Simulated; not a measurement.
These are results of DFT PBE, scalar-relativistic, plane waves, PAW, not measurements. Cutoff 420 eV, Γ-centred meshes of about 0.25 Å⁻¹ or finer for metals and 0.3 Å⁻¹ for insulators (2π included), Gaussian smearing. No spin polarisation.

Temperature and zero-point effects are left out.

Two forms of Zn₃CdSe₄ were relaxed alike.

A.

```
Zn Cd Se
1.0
     8.25842    0.00000    0.00000
     0.00000    7.14700    0.00000
     0.00000    0.00000    6.77318
Zn Cd Se
6 2 8
Direct
  0.75101 0.66432 0.50078
  0.24899 0.66432 0.50078
  0.00000 0.17266 0.50197
  0.25100 0.33568 0.00078
  0.74899 0.33568 0.00078
  0.50000 0.82734 0.00198
  0.50000 0.16448 0.50271
  0.00000 0.83552 0.00271
  0.23806 0.34081 0.36823
  0.00000 0.83817 0.39799
  0.50000 0.81298 0.36931
  0.76194 0.34081 0.36823
  0.50000 0.16183 0.89799
  0.00000 0.18702 0.86931
  0.73806 0.65919 0.86823
  0.26193 0.65919 0.86823
```

B.

```
Zn Cd Se
1.0
     4.12077    0.00000    0.00000
     0.00000    4.12077    0.00000
     0.00000    0.00000   11.77437
Zn Cd Se
3 1 4
Direct
  0.50000 0.50000 0.73896
  0.50000 0.50000 0.26104
  0.00000 0.00000 0.50000
  0.00000 0.00000 0.00000
  0.00000 0.50000 0.85754
  0.50000 0.00000 0.14246
  0.50000 0.00000 0.61945
  0.00000 0.50000 0.38055
```

Task: Which would you expect to be lower, and how large is the difference?

Result: They are level within the accuracy (under 1 meV/atom apart). A has Zn and Cd ordered on wurtzite sites, space group Pmn2_1 (No. 31), 25.0 Å³/atom and a gap of 0.96 eV on its mesh; B has Zn and Cd ordered on zinc blende sites, space group P-4m2 (No. 115), 25.0 Å³/atom and a gap of 0.89 eV. Counting Se atoms around Cd and Zn (those within 1.25 times the shortest such distance or 1.15 times the sum of covalent radii), A and B both have Zn 4, Cd 4. Both come from trial cells of a structure search.

Kohn–Sham gaps at this level usually fall short of measured ones. With atoms moved at random, A and B came back.

Time and hardware: of two of the runs behind this (PBE cell relaxation; inputs of 8 to 16 atoms), the shorter took 3.4 min of wall time and the longer 6.6 min, on one thread of Intel Xeon 6975P-C (Granite Rapids). Launch command: `dft run input.yaml --threads 1 --pin off --max-ram 2560MiB --backend cpu --events-out ev --progress --plain --runs-dir out`. The hosts were shared, and the program was a development build.
